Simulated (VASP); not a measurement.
# GaP in VASP: relaxation of the atoms with PBE

Aim: the relaxation of the atoms of GaP with PBE.

All numbers are computed with VASP 6.6.1; they aren't measurements. Logs are shortened: lines on timing, memory, paths and dates and some standing lists are left out, and cuts for length are marked.

## 1. The slab as given

The cell holds a slab with vacuum, 8 atoms: a = 3.893 Å, b = 5.505 Å, c = 20.389 Å, α = 90.00°, β = 90.00°, γ = 90.00°.

The cell was built by a generator and needn't be a form met in nature.

## 2. Relaxation of the atoms, PBE

Input file INCAR:

```
PREC = Accurate
ENCUT = 520
EDIFF = 1E-6
ISMEAR = 0
SIGMA = 0.05
LREAL = False
LASPH = True
NELM = 120
ALGO = Normal
ISIF = 2
LWAVE = False
LCHARG = False
LDIPOL = True
IDIPOL = 3
DIPOL = 0.5 0.5 0.500
GGA = PE
IBRION = 2
NSW = 90
EDIFFG = -0.02
KPAR = 2
```

Input file KPOINTS:

```
regular mesh
0
Gamma
  9 6 1
```

Input file POSCAR:

```
GaP
1.0
    3.8928208300      0.0000000000      0.0000000000
    0.0000000000      5.5052800000      0.0000000000
    0.0000000000      0.0000000000     20.3892400000
Ga P
4 4
Direct
    0.0000000000      0.0000000000      0.3568058400
    0.5000000000      0.5000000000      0.4522669600
    0.0000000000      0.0000000000      0.5477330400
    0.5000000000      0.5000000000      0.6431941600
    0.5000000000      0.2500000000      0.3568058400
    0.0000000000      0.7500000000      0.4522669600
    0.5000000000      0.2500000000      0.5477330400
    0.0000000000      0.7500000000      0.6431941600
```

Potentials or basis: VASP PAW PBE potentials, release 64 (Ga_d, P).

The run is started by

```console
cat potpaw_PBE.64/Ga_d/POTCAR potpaw_PBE.64/P/POTCAR > POTCAR
mpirun -np 2 vasp_std > vasp.out
```

OUTCAR:

```text
PREC = Accurate
   ENCUT = 520
   EDIFF = 1E-6
   ISMEAR = 0
   LREAL = False
   LASPH = True
   NELM = 120
   ISIF = 2
   GGA = PE
   IBRION = 2
   NSW = 90
   EDIFFG = -0.02

 ion  position               nearest neighbor table
   1  0.000  0.000  0.357-   6 2.38   5 2.38   5 2.38
   2  0.500  0.500  0.452-   5 2.38   6 2.38   6 2.38   7 2.38
   3  0.000  0.000  0.548-   8 2.38   7 2.38   7 2.38   6 2.38
   4  0.500  0.500  0.643-   7 2.38   8 2.38   8 2.38
   5  0.500  0.250  0.357-   2 2.38   1 2.38   1 2.38
   6  0.000  0.750  0.452-   1 2.38   2 2.38   2 2.38   3 2.38
   7  0.500  0.250  0.548-   4 2.38   3 2.38   3 2.38   2 2.38
   8  0.000  0.750  0.643-   3 2.38   4 2.38   4 2.38

  LATTYP: Found a simple orthorhombic cell.
 ALAT       =     3.8928208300
 B/A-ratio  =     1.4142135589
 C/A-ratio  =     5.2376517930

  Lattice vectors:

 A1 = (   3.8928208300,   0.0000000000,   0.0000000000)
 A2 = (   0.0000000000,   5.5052800000,   0.0000000000)
 A3 = (   0.0000000000,   0.0000000000,  20.3892400000)

Analysis of symmetry for initial positions (statically):
=====================================================================
 Subroutine PRICEL returns:
 Original cell was already a primitive cell.

 Routine SETGRP: Setting up the symmetry group for a
 simple orthorhombic supercell.

 Subroutine GETGRP returns: Found  4 space group operations
 (whereof  2 operations were pure point group operations)
 out of a pool of  8 trial point group operations.

The static configuration has the point symmetry C_1h.
 The point group associated with its full space group is C_2v.

Analysis of symmetry for dynamics (positions and initial velocities):
=====================================================================
 Subroutine PRICEL returns:
 Original cell was already a primitive cell.

 Routine SETGRP: Setting up the symmetry group for a
 simple orthorhombic supercell.

 Subroutine GETGRP returns: Found  4 space group operations
 (whereof  2 operations were pure point group operations)
 out of a pool of  8 trial point group operations.

The dynamic configuration has the point symmetry C_1h.
 The point group associated with its full space group is C_2v.

 Subroutine INISYM returns: Found  4 space group operations
 (whereof  2 operations are pure point group operations),
 and found     1 'primitive' translations

----------------------------------------------------------------------------------------

                                     Primitive cell

  volume of cell :     436.9632

  direct lattice vectors                    reciprocal lattice vectors
     3.892820830  0.000000000  0.000000000     0.256883130  0.000000000  0.000000000
     0.000000000  5.505280000  0.000000000     0.000000000  0.181643804  0.000000000
     0.000000000  0.000000000 20.389240000     0.000000000  0.000000000  0.049045477

  length of vectors
     3.892820830  5.505280000 20.389240000     0.256883130  0.181643804  0.049045477

  position of ions in fractional coordinates (direct lattice)
     0.000000000  0.000000000  0.356805840
     0.500000000  0.500000000  0.452266960
     0.000000000  0.000000000  0.547733040
     0.500000000  0.500000000  0.643194160
     0.500000000  0.250000000  0.356805840
     0.000000000  0.750000000  0.452266960
     0.500000000  0.250000000  0.547733040
     0.000000000  0.750000000  0.643194160

  ion indices of the primitive-cell ions
   primitive index   ion index
                 1           1
                 2           2
                 3           3
                 4           4
                 5           5
                 6           6
                 7           7
                 8           8

----------------------------------------------------------------------------------------

 KPOINTS: regular mesh

Automatic generation of k-mesh.
 Grid dimensions read from file:
 generate k-points for:    9    6    1

 Generating k-lattice:

  Cartesian coordinates                     Fractional coordinates (reciprocal lattice)
     0.028542570  0.000000000  0.000000000     0.111111111  0.000000000  0.000000000
     0.000000000  0.030273967  0.000000000     0.000000000  0.166666667  0.000000000
     0.000000000  0.000000000  0.049045477     0.000000000  0.000000000  1.000000000

  Length of vectors
     0.028542570  0.030273967  0.049045477

  Shift w.r.t. Gamma in fractional coordinates (k-lattice)
     0.000000000  0.000000000  0.000000000

 Subroutine IBZKPT returns following result:
 ===========================================

 Found     20 irreducible k-points:

 Following reciprocal coordinates:
            Coordinates               Weight
  0.000000  0.000000  0.000000      1.000000
  0.111111  0.000000  0.000000      2.000000
  0.222222  0.000000  0.000000      2.000000
  0.333333  0.000000  0.000000      2.000000
  0.444444  0.000000  0.000000      2.000000
  0.000000  0.166667  0.000000      2.000000
[... 12 lines left out ...]
  0.333333  0.500000  0.000000      2.000000
  0.444444  0.500000  0.000000      2.000000
   k-points           NKPTS =     20   k-points in BZ     NKDIM =     20   number of bands    NBANDS=     43
   number of dos      NEDOS =    301   number of ions     NIONS =      8
   total plane-waves  NPLWV = 201600
   dimension x,y,z NGX =    30 NGY =   42 NGZ =  160
   dimension x,y,z NGXF=    60 NGYF=   84 NGZF=  320
   ions per type =               4   4
   NGX,Y,Z   is equivalent  to a cutoff of  12.81, 12.68, 13.05 a.u.
   NGXF,Y,Z  is equivalent  to a cutoff of  25.62, 25.37, 26.09 a.u.
 SYSTEM =  unknown system
   PREC   = accura    normal or accurate (medium, high low for compatibility)
   ISTART =      0    job   : 0-new  1-cont  2-samecut
   ICHARG =      2    charge: 1-file 2-atom 10-const
   ISPIN  =      1    spin polarized calculation?
   LNONCOLLINEAR =      F non collinear calculations
   LSORBIT =      F    spin-orbit coupling
   LASPH  =      T    aspherical Exc in radial PAW
   ENCUT  =  520.0 eV  38.22 Ry    6.18 a.u.   7.24 10.24 37.91*2*pi/ulx,y,z
   NELM   =    120;   NELMIN=  2; NELMDL= -5     # of ELM steps
   EDIFF  = 0.1E-05   stopping-criterion for ELM
   LREAL  =      F    real-space projection
   EDIFFG = -.2E-01   stopping-criterion for IOM
   NSW    =     90    number of steps for IOM
   IBRION =      2    ionic relax: 0-MD 1-quasi-New 2-CG
   NFREE  =      1    steps in history (QN), initial steepest desc. (CG)
   ISIF   =      2    stress and relaxation
   ISYM   =      2    0-nonsym 1-usesym 2-fastsym
   POTIM  = 0.5000    time-step for ionic-motion
   TEBEG  =    0.0;   TEEND  =   0.0 temperature during run
   PSTRESS=    0.0 pullay stress
   NELECT =      72.0000    total number of electrons
   NUPDOWN=      -1.0000    fix difference up-down
   EMIN   =  10.00;   EMAX   =-10.00  energy-range for DOS
   EFERMI =   0.00;   METHOD = LEGACY
   ISMEAR =     0;   SIGMA  =   0.05  broadening in eV -4-tet -1-fermi 0-gaus
   EFERMI_NEDOS =   21; number of points for ismear=-14 and -15
   IALGO  =     38    algorithm
   IMIX   =      4    mixing-type and parameters
     AMIX     =   0.40;   BMIX     =  1.00
     AMIX_MAG =   1.60;   BMIX_MAG =  1.00
  volume/ion in A,a.u.               =      54.62       368.60
  Fermi-wavevector in a.u.,A,eV,Ry     =   0.897506  1.696040 10.959725  0.805517
  Thomas-Fermi vector in A             =   2.020099
   LORBIT       =      0    0 simple, 1 ext, 2 COOP (PROOUT), +10 PAW based schemes
   GGA     = PE    functional components
   LHFCALC =     F    Hartree Fock is set to
   AEXX    =    0.0000 exact exchange contribution
   IVDW    =     0    specifies the selected vdW correction
   LEPSILON=     F    determine dielectric tensor
   LRPA    =     F    only Hartree local field effects (RPA)
 conjugate gradient relaxation of ions
 non-spin polarized calculation
 Gauss-broadening in eV      SIGMA  =   0.05
  energy-cutoff  :      520.00
  volume of cell :      436.96
 maximum number of plane-waves:     11813
 NGX is ok and might be reduce to    30
   NGX = 15   NGY = 21   NGZ = 75

--------------------------------------- Ionic step        1  -------------------------------------------

 number of electron      71.9999969 magnetization

 Free energy of the ion-electron system (eV)
  ---------------------------------------------------
  ext. energy  EPLUGINS =         0.00000000
  ---------------------------------------------------
  free energy    TOTEN  =       -33.27688357 eV

  energy without entropy =      -33.27688357  energy(sigma->0) =      -33.27688357

------------------------ aborting loop because EDIFF is reached ----------------------------------------

  FORCE on cell =-STRESS in cart. coord.  units (eV):
  Direction    XX          YY          ZZ          XY          YZ          ZX
  --------------------------------------------------------------------------------------
  -------------------------------------------------------------------------------------
  Total       -2.2033186     -2.2536084      0.0818881      0.0000000      0.0000000      0.0000000
  in kB       -8.0787286     -8.2631219      0.3002523      0.0000000      0.0000000      0.0000000
  external PRESSURE =      -5.3471994 kB  Pullay stress =       0.0000000 kB
[... 107 lines left out ...]
  FREE ENERGIE OF THE ION-ELECTRON SYSTEM (eV)
  ---------------------------------------------------
  free  energy   TOTEN  =       -34.0889687703 eV

  energy  without entropy=      -34.0889687703  energy(sigma->0) =      -34.08896877

[... ionic steps 4 to 12 ...]

--------------------------------------- Ionic step       13  -------------------------------------------

 number of electron      71.9999986 magnetization

------------------------ aborting loop because EDIFF is reached ----------------------------------------
[... 79 lines left out ...]
--------------------------------------- Ionic step       15  -------------------------------------------

 number of electron      71.9999982 magnetization

 dipolmoment           0.000000      0.000000      0.000000 electrons x Angstroem

 Free energy of the ion-electron system (eV)
  ---------------------------------------------------
  ext. energy  EPLUGINS =         0.00000000
  ---------------------------------------------------
  free energy    TOTEN  =       -34.55048439 eV

  energy without entropy =      -34.55048439  energy(sigma->0) =      -34.55048439

 E-fermi :  -1.4245     XC(G=0):  -4.3901

 val. band max:       -1.6952061899   @ k =   0.0000   0.0000   0.0000
 cond. band min:      -0.3949750094   @ k =   0.4444   0.0000   0.0000
 fundamental gap:      1.3002311805
 Fermi energy:        -1.4244504386

 k-point     1 :       0.0000    0.0000    0.0000
  band No.  band energies     occupation
      1     -16.3392      2.00000
      2     -16.3358      2.00000
      3     -16.2448      2.00000
      4     -16.2400      2.00000
      5     -16.1994      2.00000
      6     -16.1972      2.00000
[... 909 lines left out ...]
     42       2.3303      0.00000
     43       3.1813      0.00000

------------------------ aborting loop because EDIFF is reached ----------------------------------------

 vacuum level on the upper side and lower side of the slab       (xc-potential included)        -0.005        -0.005

  FORCE on cell =-STRESS in cart. coord.  units (eV):
  Direction    XX          YY          ZZ          XY          YZ          ZX
  --------------------------------------------------------------------------------------
  -------------------------------------------------------------------------------------
  Total       -2.2316954     -0.6363389     -0.0190564      0.0000000      0.0000000      0.0000000
  in kB       -8.1827755     -2.3332119     -0.0698727      0.0000000      0.0000000      0.0000000
  external PRESSURE =      -3.5286200 kB  Pullay stress =       0.0000000 kB
[... 23 lines left out ...]
  FREE ENERGIE OF THE ION-ELECTRON SYSTEM (eV)
  ---------------------------------------------------
  free  energy   TOTEN  =       -34.5504843893 eV

  energy  without entropy=      -34.5504843893  energy(sigma->0) =      -34.55048439

 reached required accuracy - stopping structural energy minimisation

 vacuum level on the upper side and lower side of the slab         3.677         3.677
```

Wall time 21 min (2 MPI ranks of Intel Xeon 6975P-C (Granite Rapids), shared host); peak memory 0.68 GiB.

Results:

* Free energy: -34.5505 eV
* Energy gained by relaxing: 159.2 meV/atom
* Ionic steps: 15
* Largest force after relaxing: 0.018 eV/Å
* Band gap on the k mesh: 1.30 eV, indirect (least direct gap 1.87 eV)

Forces in eV/Å, atoms in the order of the input:
```
Ga   0.000 -0.005  0.013
Ga   0.000 -0.002  0.008
Ga   0.000 -0.002 -0.008
Ga   0.000 -0.005 -0.013
P    0.000  0.008 -0.017
P    0.000 -0.001  0.008
P    0.000 -0.001 -0.008
P    0.000  0.008  0.017
```

The path:
```csv
step,energy change (eV),largest force (eV/Å),pressure (GPa)
1,0.0000,1.7151,-0.53
2,-0.4231,1.3412,-0.46
3,-0.8121,1.1919,-0.27
4,-1.0978,0.5934,-0.49
5,-1.1921,0.6300,-0.66
6,-1.2429,0.3238,-0.63
7,-1.2431,0.3029,-0.62
8,-1.2569,0.1384,-0.60
9,-1.2589,0.2142,-0.59
10,-1.2685,0.1171,-0.49
11,-1.2718,0.0559,-0.41
12,-1.2721,0.0778,-0.38
13,-1.2734,0.0383,-0.36
14,-1.2734,0.0328,-0.36
15,-1.2736,0.0183,-0.35
```

Final structure:
```
Ga P
1.0
     3.89282    0.00000    0.00000
     0.00000    5.50528    0.00000
     0.00000    0.00000   20.38924
Ga P
4 4
Direct
  0.00000 0.04563 0.37811
  0.50000 0.47568 0.44671
  0.00000 0.97568 0.55329
  0.50000 0.54563 0.62189
  0.50000 0.25195 0.34620
  0.00000 0.72673 0.45431
  0.50000 0.22673 0.54569
  0.00000 0.75195 0.65380
```

Levels at points of the mesh, in eV from the valence-band top:
| k point | band 34 | band 35 | band 36 | band 37 | band 38 | band 39 |
| --- | --- | --- | --- | --- | --- | --- |
| (0.00, 0.00, 0.00) | -0.52 | -0.48 | 0.00 | 1.87 | 1.90 | 2.27 |
| (0.00, 0.50, 0.00) | -0.94 | -0.71 | -0.71 | 1.74 | 1.74 | 2.50 |
